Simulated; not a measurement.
# ScAl3N4: one candidate of a structure search, part 2 of 2

Aim: relax a trial structure of ScAl3N4 and see where it ends.

DFT PBE, scalar-relativistic, plane waves, PAW.

**4. Final relaxation**

The end of the coarse run is made exact in the group found at a tolerance of 0.06 Å and reduced to its primitive cell.

Contents of input.yaml:

```yaml
crystal:
  lattice:
    - [2.9958634685, 0.0, 0.0]
    - [0.0, 2.9958634685, 0.0]
    - [0.0, 0.0, 8.3251731609]
  atoms:
    - { symbol: Sc, position: [0.5, 0.5, 0.0] }
    - { symbol: Al, position: [0.0, 0.0, 0.7389746221] }
    - { symbol: Al, position: [0.0, 0.0, 0.2610253779] }
    - { symbol: Al, position: [0.5, 0.5, 0.5] }
    - { symbol: "N", position: [0.0, 0.0, 0.0] }
    - { symbol: "N", position: [0.5, 0.5, 0.2639694475] }
    - { symbol: "N", position: [0.0, 0.0, 0.5] }
    - { symbol: "N", position: [0.5, 0.5, 0.7360305525] }
basis:
  ecutwfc: 420
kpoints:
  mp_grid: { grid: [10, 10, 4] }
hamiltonian:
  xc: pbe
scf:
  occupations: { method: gaussian, width: 0.02 }
output:
  forces: true
  stress: true
  eigenvalues: true
relax:
  adjacent_minimum: "off"
  f_tol: 0.01
  max_steps: 80
  cell: { stress_tol: 0.05 }
```

Run with:

```sh
dft run input.yaml --threads 1 --pin off --max-ram 2560MiB --backend cpu --events-out ev --progress --plain --runs-dir out
```

Standard output (excerpt; [...] marks lines left out):

```text
Warning: RAYON_NUM_THREADS=1 ignored (pool sized by the plan → 1); use --threads N
[...]
Pseudopotentials: kind: paw
Pseudopotential: Sc, paw, valence charge 11, recommended cutoff 420 eV (normal), Sc.paw
Pseudopotential: Al, paw, valence charge 3, recommended cutoff 420 eV (normal), Al.paw
Pseudopotential: N, paw, valence charge 5, recommended cutoff 420 eV (normal), N.paw
Functional definition: PBE
[...]
Crystal: 8 atoms, lattice volume = 74.720 Å³
Basis set: ecut = 420 eV, 1411 PW (Γ), exchange–correlation on 48×48×120 points (8 copies of the dense FFT grid, shifted against one another)
Bands: 28, of which v1, the nominal top of the filled ones, is band 20 counted from 1 (19 counted from 0)
Symmetry: 16 space group operations
Space group: P4/mmm (ITA 123), of the structure as read, at distance tolerance 4.2e-5 Å
k-points: 63 of 400
[...]
--- Relaxed structure (3 steps of the walk, 3 accepted, 1 SCFs on fresh bases) ---
  F+E_penalty+E_count = -5294.52653363 eV   max|allowed force component| = 6.689e-4 eV/Å   (the final SCF, on the basis selected at the relaxed cell)
  cell:  # Å, volume = 74.7140 Å³
    - [2.995123589734943, -8.30491422209174e-34, -4.3493777575490764e-33]
    - [-8.30491422209174e-34, 2.995123589734943, -1.4126915944795228e-34]
    - [-1.208643963734858e-32, -3.925713661737236e-34, 8.328606818200495]
  atoms:
    - { symbol: Sc, position: [0.5, 0.5, -4.276423536147513e-50] }
    - { symbol: Al, position: [2.7174368535854005e-34, 1.7166295590553364e-39, 0.7389135529103994] }
    - { symbol: Al, position: [-2.385288652536474e-34, 1.7166295590339542e-39, 0.26108644708960094] }
    - { symbol: Al, position: [0.5, 0.5, 0.5000000000000001] }
    - { symbol: N, position: [-3.272067602468525e-35, 5.076318838848094e-38, 0.0] }
    - { symbol: N, position: [0.5, 0.5, 0.2639775527023277] }
    - { symbol: N, position: [2.433028120573158e-35, -6.130819853675894e-39, 0.5000000000000001] }
    - { symbol: N, position: [0.5, 0.5, 0.7360224472976725] }
```

It took 33 s on 1 thread of Arm Neoverse V1, shared host; peak memory 0.42 GiB.

The steps of the relaxation:

```
step  E - E(step 1) (eV/cell)  largest force component (eV/Å)  pressure (GPa)  volume (Å³)
   1                   0.0000                          0.0042           -0.03        74.72
   2                   0.0000                          0.0025           -0.01        74.71
   3                   0.0000                          0.0007           -0.01        74.71
   4                   0.0000                          0.0007           -0.01        74.71
```

Step 1 is the start. Step 4 repeats the geometry before it on a plane-wave basis chosen anew for that cell, so its energy need not be comparable with the rows above.

|  | before | after | change |
| --- | --- | --- | --- |
| a (Å) | 2.996 | 2.995 | 0.0 % |
| b (Å) | 2.996 | 2.995 | 0.0 % |
| c (Å) | 8.325 | 8.329 | 0.0 % |
| volume (Å³/atom) | 9.34 | 9.34 | 0.0 % |
| shortest distance (Å) | 1.965 | 1.966 | 0.0 % |
| space group (0.01 Å) | P4/mmm | P4/mmm | same |

Forces and stress were held to the start's 16 operations: a distortion of lower symmetry was not tested.

**5. Outcome**

This closing draws on all 2 parts. Changes of volume or cell count from the first structure of part 1.

| quantity | value |
| --- | --- |
| symmetry at the end (tolerance 0.02 Å) | space group P4/mmm (No. 123) |
| conventional cell | a = 2.995 Å, b = 2.995 Å, c = 8.329 Å, α = 90.00°, β = 90.00°, γ = 90.00° |
| volume | 9.34 Å³/atom |
| energy over the elements (uncorrected; H, N, O, F and Cl as molecules) | -1.27 eV/atom |
| gap on the mesh | 0.74 eV |

What this shows: The space group P4/mmm (No. 123) is kept, and the volume per atom shrinks by 29.8 % from the first guess. A negative formation energy is needed for stability but isn't enough; other structures and compounds were not set against it here. No finished test with a distortion of lower symmetry is shown, so the end may be a saddle point.
